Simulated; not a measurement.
Molecular dynamics on a 2×2×1 supercell (16 atoms) of Hg2TeO (ordering on zincblende), relaxed with r2SCAN. Forces come from r2SCAN: a Langevin thermostat at fixed volume, 1700 K, steps of 1 fs. Computed, non-magnetic; the trajectory is short and the cell small, so nothing here is a converged average. The structure comes from a prototype and may be hypothetical.

```yaml
crystal:
  lattice:
    - [8.4780921306, 0.0, 0.0]
    - [0.0, 8.4780921306, 0.0]
    - [0.0, 0.0, 5.6102395464]
  atoms:
    - { symbol: O, position: [0.0, 0.0, 0.0] }
    - { symbol: Hg, position: [0.0, 0.25, 0.8265721723] }
    - { symbol: Te, position: [0.25, 0.25, 0.5] }
    - { symbol: Hg, position: [0.25, 0.0, 0.1734278277] }
    - { symbol: O, position: [0.0, 0.5, 0.0] }
    - { symbol: Hg, position: [0.0, 0.75, 0.8265721723] }
    - { symbol: Te, position: [0.25, 0.75, 0.5] }
    - { symbol: Hg, position: [0.25, 0.5, 0.1734278277] }
    - { symbol: O, position: [0.5, 0.0, 0.0] }
    - { symbol: Hg, position: [0.5, 0.25, 0.8265721723] }
    - { symbol: Te, position: [0.75, 0.25, 0.5] }
    - { symbol: Hg, position: [0.75, 0.0, 0.1734278277] }
    - { symbol: O, position: [0.5, 0.5, 0.0] }
    - { symbol: Hg, position: [0.5, 0.75, 0.8265721723] }
    - { symbol: Te, position: [0.75, 0.75, 0.5] }
    - { symbol: Hg, position: [0.75, 0.5, 0.1734278277] }
kpoints:
  mp_grid: { grid: [2, 2, 2] }
hamiltonian:
  xc: r2scan
scf:
  occupations: { method: fermi_dirac, width: 0.146 }
md:
  ensemble: nvt_langevin
  temperature: 1700
  timestep: 1.0
  n_steps: 40
  initial_velocities: maxwell_boltzmann
  seed: 5659
```

Run as `dft run input.yaml --threads 4 --pin off --max-ram 3686MiB --backend cpu --events-out ev --progress --plain --runs-dir out`.

| step | t (fs) | T (K) | free energy F from step 0 (meV/atom) | kinetic energy (meV/atom) | largest force (eV/Å) |
| --- | --- | --- | --- | --- | --- |
| 0 | 0 | 1594 | 0.0 | 206.0 | 0.12 |
| 1 | 1 | 1691 | 0.2 | 218.6 | 0.14 |
| 2 | 2 | 1697 | 0.8 | 219.3 | 0.18 |
| 3 | 3 | 1671 | 1.8 | 216.0 | 0.25 |
| 4 | 4 | 1767 | 3.2 | 228.4 | 0.33 |
| 5 | 5 | 1645 | 5.0 | 212.6 | 0.41 |
| 6 | 6 | 1728 | 7.1 | 223.4 | 0.49 |
| 7 | 7 | 1690 | 9.5 | 218.4 | 0.58 |
| 8 | 8 | 1659 | 12.4 | 214.5 | 0.67 |
| 9 | 9 | 1720 | 15.5 | 222.4 | 0.76 |
| 10 | 10 | 1614 | 19.0 | 208.6 | 0.86 |
| 11 | 11 | 1580 | 22.6 | 204.2 | 0.95 |
| 12 | 12 | 1543 | 26.5 | 199.4 | 1.05 |
| 13 | 13 | 1458 | 30.6 | 188.5 | 1.15 |
| 14 | 14 | 1341 | 35.0 | 173.4 | 1.25 |
| 15 | 15 | 1375 | 39.4 | 177.7 | 1.34 |
| 16 | 16 | 1462 | 44.0 | 188.9 | 1.45 |

The temperature starts at 1594 K, is lowest at step 14 (1341 K, 14 fs) and ends at 1462 K. By the last step the atoms have moved 0.13 Å in the root mean square, the drift of the whole cell taken out, 0.29 Å at most. The job's limit cut the run after 16 of 40 steps.

Positions (Å) and forces (eV/Å) at step 16:
```
O    0.166   0.170   0.167    -1.191  -0.429  -0.704
Hg   0.017   2.153   4.690    -0.128  -0.882  -0.122
Te   2.078   2.098   2.834     0.362   0.121   0.141
Hg   2.147   0.028   0.975     0.417   0.146  -0.105
O    0.137   4.054   0.029    -0.863   1.132   0.017
Hg  -0.026   6.311   4.613     0.327   0.171   0.037
Te   2.144   6.374   2.658    -0.025  -0.026   0.942
Hg   2.069   4.245   1.001     0.656  -0.204  -0.018
O    4.189  -0.154  -0.007     0.299   0.848   0.045
Hg   4.286   2.088   4.568    -0.336   0.174   0.105
Te   6.385   2.182   2.803     0.188  -0.485  -0.100
Hg   6.294   0.057   0.909     0.295  -0.147   0.274
O    4.132   4.392  -0.049     0.380  -0.943   0.288
Hg   4.253   6.364   4.686    -0.244  -0.170  -0.211
Te   6.337   6.269   2.840     0.079   0.590  -0.220
Hg   6.369   4.227   0.936    -0.216   0.103  -0.370
```

Run time: the r2SCAN dynamics run behind this (16 atoms in its input) was stopped at its time limit after 7.6 min of wall time on 4 threads (processor not recorded). The program was a development build.
